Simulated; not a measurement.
**Band table of LiCd**

```yaml
crystal:
  lattice:
    - [0.00000, 3.36604, 3.36604]
    - [3.36604, 0.00000, 3.36604]
    - [3.36604, 3.36604, 0.00000]
  atoms:
    - { symbol: Li, position: [0.75000, 0.75000, 0.75000] }
    - { symbol: Li, position: [0.50000, 0.50000, 0.50000] }
    - { symbol: Cd, position: [0.25000, 0.25000, 0.25000] }
    - { symbol: Cd, position: [0.00000, 0.00000, 0.00000] }
```

The cell comes from a relaxation on PAW files under the same functional, begun from a database entry that needn't be the ground state.

Computed with an electronic-structure code; functional PBE, scalar-relativistic. Settings: a Γ-centred 9×9×9 k mesh, Fermi–Dirac smearing of 0.05 eV, no spin polarisation. Methods: LAPW: all electrons, basis error target 0.5 meV/atom.

Path points, in fractions of the reciprocal vectors: Γ (0.000, 0.000, 0.000), X (0.500, 0.000, 0.500), U (0.625, 0.250, 0.625), K (0.375, 0.375, 0.750), L (0.500, 0.500, 0.500), W (0.500, 0.250, 0.750). The distance column jumps between branches of the path. Levels in eV from the Fermi level; bands 11 to 26, counted from the lowest band of the run. The gap is zero, the pressure -0.02 GPa.

```
# k(1/Å) point b11 b12 b13 b14 b15 b16 b17 b18 b19 b20 b21 b22 b23 b24 b25 b26
0.000 Γ -9.02 -9.02 -9.02 -8.98 -8.98 -8.40 -8.40 -8.40 -8.19 -8.19 -7.02 3.21 3.21 3.21 3.26 3.26
0.133 - -9.06 -9.02 -9.02 -8.97 -8.93 -8.43 -8.38 -8.38 -8.20 -8.18 -6.95 2.22 2.22 2.72 3.15 4.34
0.267 - -9.10 -9.03 -9.03 -8.94 -8.86 -8.52 -8.35 -8.35 -8.23 -8.17 -6.74 1.32 1.32 1.77 2.93 3.69
0.400 - -9.12 -9.04 -9.04 -8.89 -8.78 -8.62 -8.31 -8.31 -8.27 -8.19 -6.40 0.56 0.56 0.62 2.68 3.11
0.533 - -9.12 -9.05 -9.05 -8.83 -8.72 -8.69 -8.33 -8.25 -8.25 -8.22 -5.93 -0.57 -0.06 -0.06 2.47 2.71
0.667 - -9.10 -9.06 -9.06 -8.82 -8.75 -8.60 -8.41 -8.28 -8.20 -8.20 -5.34 -1.73 -0.52 -0.52 2.32 2.45
0.800 - -9.07 -9.07 -9.06 -8.92 -8.66 -8.52 -8.49 -8.35 -8.16 -8.16 -4.61 -2.80 -0.80 -0.80 2.23 2.29
0.933 X -9.07 -9.07 -9.00 -9.00 -8.58 -8.58 -8.43 -8.43 -8.15 -8.15 -3.77 -3.77 -0.89 -0.89 2.22 2.22
0.980 - -9.08 -9.07 -9.00 -8.98 -8.58 -8.58 -8.44 -8.43 -8.15 -8.15 -3.77 -3.76 -0.94 -0.88 2.23 2.29
1.028 - -9.10 -9.08 -8.99 -8.96 -8.58 -8.58 -8.45 -8.43 -8.15 -8.14 -3.78 -3.73 -1.06 -0.85 2.24 2.48
1.075 - -9.12 -9.08 -8.99 -8.92 -8.59 -8.57 -8.48 -8.43 -8.15 -8.13 -3.79 -3.69 -1.23 -0.79 2.25 2.76
1.122 - -9.14 -9.08 -8.99 -8.89 -8.59 -8.57 -8.51 -8.43 -8.15 -8.11 -3.82 -3.63 -1.41 -0.72 2.27 3.11
1.169 - -9.15 -9.08 -8.98 -8.85 -8.60 -8.57 -8.54 -8.43 -8.14 -8.10 -3.87 -3.56 -1.58 -0.62 2.30 3.51
1.216 - -9.16 -9.09 -8.98 -8.81 -8.61 -8.58 -8.57 -8.44 -8.14 -8.09 -3.95 -3.46 -1.72 -0.50 2.33 3.94
1.263 U -9.16 -9.09 -8.97 -8.77 -8.62 -8.62 -8.57 -8.44 -8.14 -8.09 -4.06 -3.35 -1.82 -0.36 2.37 4.38
1.835 K -9.16 -9.09 -8.97 -8.77 -8.62 -8.62 -8.57 -8.44 -8.14 -8.09 -4.06 -3.35 -1.82 -0.36 2.37 4.38
1.976 - -9.16 -9.11 -8.95 -8.73 -8.66 -8.66 -8.56 -8.43 -8.13 -8.09 -4.58 -2.89 -1.79 0.17 2.52 5.59
2.118 - -9.14 -9.12 -8.93 -8.83 -8.71 -8.58 -8.54 -8.39 -8.14 -8.13 -5.22 -2.25 -1.41 0.85 2.74 5.26
2.259 - -9.13 -9.10 -8.94 -8.89 -8.76 -8.53 -8.51 -8.33 -8.21 -8.13 -5.83 -1.44 -0.78 1.65 3.01 4.55
2.401 - -9.12 -9.06 -9.00 -8.90 -8.82 -8.50 -8.48 -8.28 -8.26 -8.14 -6.33 -0.45 0.04 2.53 3.32 3.99
2.542 - -9.09 -9.03 -9.03 -8.92 -8.88 -8.45 -8.44 -8.34 -8.22 -8.16 -6.71 0.69 1.01 3.22 3.58 3.62
2.683 - -9.05 -9.03 -9.02 -8.96 -8.94 -8.41 -8.41 -8.38 -8.19 -8.18 -6.94 1.95 2.09 3.26 3.34 3.78
2.825 Γ -9.02 -9.02 -9.02 -8.98 -8.98 -8.40 -8.40 -8.40 -8.19 -8.19 -7.02 3.21 3.21 3.21 3.26 3.26
2.940 - -9.04 -9.04 -9.01 -8.95 -8.95 -8.40 -8.40 -8.40 -8.19 -8.19 -6.97 2.02 2.74 2.74 3.77 3.81
3.056 - -9.06 -9.06 -9.01 -8.92 -8.92 -8.42 -8.41 -8.41 -8.18 -8.18 -6.81 0.79 2.34 2.34 3.64 4.35
3.171 - -9.08 -9.08 -9.00 -8.89 -8.89 -8.45 -8.41 -8.41 -8.18 -8.18 -6.56 -0.38 2.04 2.04 3.45 3.94
3.287 - -9.08 -9.08 -9.00 -8.87 -8.87 -8.47 -8.41 -8.41 -8.18 -8.18 -6.21 -1.45 1.82 1.82 3.29 3.50
3.402 - -9.08 -9.08 -9.00 -8.88 -8.88 -8.49 -8.39 -8.39 -8.19 -8.19 -5.78 -2.40 1.69 1.69 3.13 3.13
3.518 - -9.07 -9.07 -8.99 -8.88 -8.88 -8.50 -8.37 -8.37 -8.19 -8.19 -5.33 -3.16 1.62 1.62 2.89 2.89
3.633 L -9.07 -9.07 -8.99 -8.89 -8.89 -8.51 -8.37 -8.37 -8.19 -8.19 -5.08 -3.52 1.60 1.60 2.81 2.81
3.727 - -9.08 -9.07 -8.98 -8.88 -8.87 -8.52 -8.38 -8.38 -8.19 -8.18 -5.05 -3.50 1.12 1.36 2.93 3.01
3.822 - -9.11 -9.09 -8.96 -8.86 -8.83 -8.55 -8.41 -8.40 -8.17 -8.15 -4.96 -3.42 0.33 0.87 3.03 3.37
3.916 - -9.14 -9.10 -8.94 -8.83 -8.77 -8.59 -8.44 -8.41 -8.16 -8.13 -4.81 -3.31 -0.42 0.33 3.17 3.72
4.010 - -9.15 -9.12 -8.92 -8.79 -8.71 -8.64 -8.49 -8.43 -8.14 -8.10 -4.60 -3.20 -1.06 -0.21 3.37 4.05
4.104 - -9.16 -9.13 -8.90 -8.75 -8.69 -8.64 -8.53 -8.45 -8.12 -8.09 -4.32 -3.16 -1.51 -0.70 3.62 4.33
4.199 - -9.16 -9.15 -8.86 -8.77 -8.68 -8.60 -8.56 -8.48 -8.10 -8.09 -3.99 -3.31 -1.64 -1.13 3.91 4.43
4.293 W -9.16 -9.16 -8.82 -8.82 -8.64 -8.64 -8.52 -8.52 -8.09 -8.09 -3.63 -3.63 -1.47 -1.47 4.22 4.22
4.360 - -9.15 -9.15 -8.83 -8.83 -8.63 -8.63 -8.52 -8.52 -8.10 -8.10 -3.63 -3.63 -1.44 -1.44 4.01 4.01
4.426 - -9.15 -9.15 -8.86 -8.86 -8.62 -8.62 -8.51 -8.51 -8.10 -8.10 -3.66 -3.66 -1.37 -1.37 3.60 3.60
4.493 - -9.13 -9.13 -8.89 -8.89 -8.60 -8.60 -8.49 -8.49 -8.11 -8.11 -3.69 -3.69 -1.26 -1.26 3.17 3.17
4.560 - -9.12 -9.12 -8.92 -8.92 -8.59 -8.59 -8.47 -8.47 -8.12 -8.12 -3.72 -3.72 -1.14 -1.14 2.80 2.80
4.626 - -9.10 -9.10 -8.96 -8.96 -8.58 -8.58 -8.45 -8.45 -8.14 -8.14 -3.74 -3.74 -1.02 -1.02 2.49 2.49
4.693 - -9.08 -9.08 -8.98 -8.98 -8.58 -8.58 -8.44 -8.44 -8.15 -8.15 -3.76 -3.76 -0.93 -0.93 2.29 2.29
4.760 X -9.07 -9.07 -9.00 -9.00 -8.58 -8.58 -8.43 -8.43 -8.15 -8.15 -3.77 -3.77 -0.89 -0.89 2.22 2.22
```

Run time: the run behind this (4 atoms in its input) needed 43 s on one thread of Arm Neoverse V1, with a peak memory of 0.44 GiB. Command: `dft run input.yaml --threads 1 --pin off --max-ram 3072MiB --backend cpu --events-out ev --progress --plain --runs-dir out`. The host was shared, so the time is rough. The program was a development build.
